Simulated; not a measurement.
This log comes from an electronic-structure code, run on ZnSnN2 as one 8-atom ordering (Pmn2_1) on the zincblende lattice. The starting cell comes from a relaxation with PBE.

Starting structure:
```cif
data_structure
_symmetry_space_group_name_H-M 'P 1'
_symmetry_Int_Tables_number 1
_cell_length_a 3.4281
_cell_length_b 6.8610
_cell_length_c 4.7798
_cell_angle_alpha 90.000
_cell_angle_beta 90.000
_cell_angle_gamma 90.000
_cell_volume 112.42
loop_
_atom_site_label
_atom_site_type_symbol
_atom_site_fract_x
_atom_site_fract_y
_atom_site_fract_z
_atom_site_occupancy
Zn1 Zn 0.00000 0.61018 0.98619 1
N1 N 0.50000 0.61843 0.75678 1
Zn2 Zn 0.50000 0.38982 0.48619 1
N2 N 0.00000 0.38157 0.25678 1
Sn1 Sn 0.00000 0.14188 0.00886 1
N3 N 0.50000 0.12228 0.74817 1
Sn2 Sn 0.50000 0.85812 0.50886 1
N4 N 0.00000 0.87772 0.24817 1
```

Main lines of the log:
```
Functional definition: r2SCAN
Crystal: 8 atoms, lattice volume = 112.420 Å³
Basis set: ecut = 500 eV, 2885 PW (Γ)
Bands: 44, of which v1, the nominal top of the filled ones, is band 36 counted from 1 (35 counted from 0)
Symmetry: 4 space group operations
Space group: Pmn21 (ITA 31)
k-points: 48 of 144 (time reversal used)
preconditioner: auto → Resta (q_TF=auto, 2.533 Å⁻¹)  ε∞=4.5  [σ=0.020 eV  ℏωp=29.7 eV]
SCF 1 converged in 9 iterations: F = -20267.835958 eV  dr2 = 3.39e-8
relax step 1: F+E_penalty+E_count = -20267.83595807 eV  max|allowed force component| = 1.451e-1 eV/Å  Δτ_max = 0.0000 Å  P = -4.679 GPa  Ω = 112.420 Å³
SCF 2 converged in 8 iterations: F = -20267.890961 eV  dr2 = 4.84e-7
relax step 2: F+E_penalty+E_count = -20267.89096106 eV  max|allowed force component| = 5.534e-2 eV/Å  Δτ_max = 0.0108 Å  P = -0.588 GPa  Ω = 109.266 Å³
SCF 3 converged in 7 iterations: F = -20267.892929 eV  dr2 = 2.72e-7
relax step 3: F+E_penalty+E_count = -20267.89292920 eV  max|allowed force component| = 2.556e-2 eV/Å  Δτ_max = 0.0061 Å  P = +0.007 GPa  Ω = 108.755 Å³
SCF 4 converged in 5 iterations: F = -20267.893005 eV  dr2 = 2.34e-8
relax step 4: F+E_penalty+E_count = -20267.89300535 eV  max|allowed force component| = 4.491e-3 eV/Å  Δτ_max = 0.0018 Å  P = +0.020 GPa  Ω = 108.735 Å³
SCF 5 converged in 7 iterations: F = -20267.891864 eV  dr2 = 3.50e-11
relax step 5: F+E_penalty+E_count = -20267.89186420 eV  max|allowed force component| = 4.615e-3 eV/Å  Δτ_max = 0.0000 Å  P = +0.014 GPa  Ω = 108.735 Å³  (SCF on a basis re-selected at this cell)
SCF converged after 7 iterations
Free energy (F): -20267.891864 eV
Internal energy: -20267.891303 eV  (E = F + TS)
E sigma→0 (E₀):  -20267.891584 eV
Entropy (-TS):   -0.000561 eV (-0.070 meV/atom)
Fermi energy:    10.174290 eV
--- Per-component energies (eV) ---
  E_band       = -50.042171
  E_kinetic    = 1155.063133
  E_local      = -5694.373318
  E_nonlocal   = 1358.115945
  E_hartree    = 2695.484727
  E_xc         = -1230.767865
  E_vxc        = -647.935831
  E_paw        = -12548.986060
  E_vpaw       = -1649.919632
  E_vtau       = 38.038088
  E_ewald      = -6003.414954
  E_core_change = 0.987144
  E_smearing   = -0.000561
--- Forces (eV/Å), atoms counted from 1 ---
  atom   1  Zn      0.00000      0.00074    -0.00175
  atom   2  N       0.00000      0.00009      0.00461
  atom   3  Zn      0.00000    -0.00074    -0.00175
  atom   4  N       0.00000    -0.00009      0.00461
  atom   5  Sn      0.00000      0.00127      0.00019
  atom   6  N       0.00000    -0.00279    -0.00306
  atom   7  Sn      0.00000    -0.00127      0.00019
  atom   8  N       0.00000      0.00279    -0.00306
--- Stress (GPa, compression-positive) ---
        0.004456       0.000000       0.000000
        0.000000       0.021701       0.000000
        0.000000       0.000000       0.016161
  P = ⅓ Tr σ = 0.0141 GPa (0.141 kbar)
--- Relaxed structure (4 steps of the walk, 4 accepted, 1 SCFs on fresh bases) ---
  F+E_penalty+E_count = -20267.89186420 eV   max|allowed force component| = 4.615e-3 eV/Å
  cell:  # Å, volume = 108.7349 Å³
    - [3.395392, 0.000000, 0.000000]
    - [0.000000, 6.785006, 0.000000]
    - [0.000000, 0.000000, 4.719855]
  atoms:
    - { symbol: Zn, position: [0.000000, 0.610420, -0.012424] }
    - { symbol: N, position: [0.500000, 0.618868, 0.757794] }
    - { symbol: Zn, position: [0.500000, 0.389580, 0.487576] }
    - { symbol: N, position: [0.000000, 0.381132, 0.257794] }
    - { symbol: Sn, position: [0.000000, 0.142567, 0.007024] }
    - { symbol: N, position: [0.500000, 0.121192, 0.747605] }
    - { symbol: Sn, position: [0.500000, 0.857433, 0.507024] }
    - { symbol: N, position: [0.000000, 0.878808, 0.247605] }
```

Task: What input produced it? Give the YAML.

Result:
```yaml
crystal:
  # lattice and atoms as above
kpoints:
  mp_grid: { grid: [6, 4, 6] }
hamiltonian:
  xc: r2scan
scf:
  occupations: { method: fermi_dirac, width: 0.02 }
relax:
  f_tol: 0.005
  cell: {}
```
The relax steps with a changing cell volume need the relax block with cell. The term E_vtau belongs to a meta-GGA, which reads the kinetic-energy density. Not every key shows in the log; this is the file that was used.

Run as `dft run input.yaml --threads 2 --pin off --max-ram 20275MiB --backend cpu --events-out ev --progress --plain --runs-dir out`. It took 77 s on 2 threads of AMD EPYC 7R13 Processor (Zen 3), on a shared host, load about 2.3 per core; peak host memory 0.9 GiB.

No spin polarisation and no zero-point or thermal motion; the cell was built from a prototype and may be hypothetical.
